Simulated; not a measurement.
An ordered 4-atom cell of Sr2TeS on the rocksalt lattice (P4/mmm), relaxed with r2SCAN: 8 runs, each a construction of maximally localised Wannier functions. The symmetry is P4/mmm (No. 123, tetragonal); conventional cell a = 4.533 Å, c = 6.414 Å, 32.95 Å³ an atom. S is surrounded by 6 Sr at 3.21 Å; Sr is surrounded by 4 Te at 3.21 Å and 2 S at 3.21 Å; Te is surrounded by 6 Sr at 3.21 Å; Sr is surrounded by 4 S at 3.21 Å and 2 Te at 3.21 Å. Simulation only: spin-unpolarised, and no claim that this is the phase found in nature.

```xyz
4
Lattice="4.5334 0.0000 0.0000 0.0000 4.5334 0.0000 0.0000 0.0000 6.4137" Properties=species:S:1:pos:R:3 pbc="T T T"
S     0.0000    0.0000    0.0000
Sr    0.0000    0.0000    3.2069
Te    2.2667    2.2667    3.2069
Sr    2.2667    2.2667    0.0000
```

Windows count from the top of the filled bands; a dash means that no such window was set (without an outer window there is no disentanglement). Rows marked drawn have settings drawn at random (some not listed).

| functional | SCF mesh | trial orbitals | functions | mesh | window (eV) | frozen (eV) | settings | Ω total (Å²) | Ω invariant (Å²) | largest spread (Å²) | least projectability | interpolation miss of the model's filled bands (eV, to the nearest computed level) |
| --- | --- | --- | --- | --- | --- | --- | --- | --- | --- | --- | --- | --- |
| PBE | 4×4×4 | S s, S p, Te s, Te p | 8 | 4×4×4 | – | – | chosen | 16.50 | 13.88 | 2.37 | 0.93 | 0.075 |
| PBE | 4×4×4 | S s, S p, Te s, Te p | 8 | 4×4×2 | – | – | chosen | 15.79 | 13.23 | 2.28 | 0.93 | 0.141 |
| PBE | 4×4×4 | S s, S p, Te s, Te p | 8 | 6×6×4 | – | – | chosen | 17.04 | 14.40 | 2.45 | 0.93 | 0.020 |
| PBE | 4×4×4 | S p, Te p | 6 | 4×4×4 | – | – | chosen | 15.97 | 15.89 | 3.08 | 0.92 | 0.075 |
| r2SCAN | 4×4×4 | S s, S p, Te s, Te p | 8 | 4×4×4 | – | – | chosen | 15.95 | 13.32 | 2.29 | 0.93 | 0.062 |
| r2SCAN | 4×4×4 | S p, Te p | 6 | 4×4×4 | – | – | chosen | 15.43 | 15.36 | 2.98 | 0.93 | 0.062 |
| HSE06 | 4×4×4 | S s, S p, Te s, Te p | 8 | 4×4×4 | – | – | chosen | 15.95 | 13.32 | 2.30 | 0.93 | – |
| PBE | 4×4×4 | S p, Te p | 6 | 3×3×3 | – | – | drawn | 15.02 | 14.94 | 2.93 | 0.92 | 0.192 |

For S s, S p, Te s, Te p with PBE the spread goes 15.79 Å² (4×4×2), 16.50 Å² (4×4×4), 17.04 Å² (6×6×4): finite differences on a coarse mesh understate it.

No spin-orbit coupling is included; it can move band edges with weight on the heavy atoms by tenths of an eV.

Cost: 8 timed runs behind this (inputs of 4 atoms) needed 6.6 s to 4.8 min of wall time each (median 9.7 s), on 4 threads of Arm Neoverse N1. Launch command: `dft run input.yaml --threads 4 --pin off --max-ram 3686MiB --backend cpu --events-out ev --progress --plain --runs-dir out`. The hosts were shared, so the times are rough. The program was a development build.
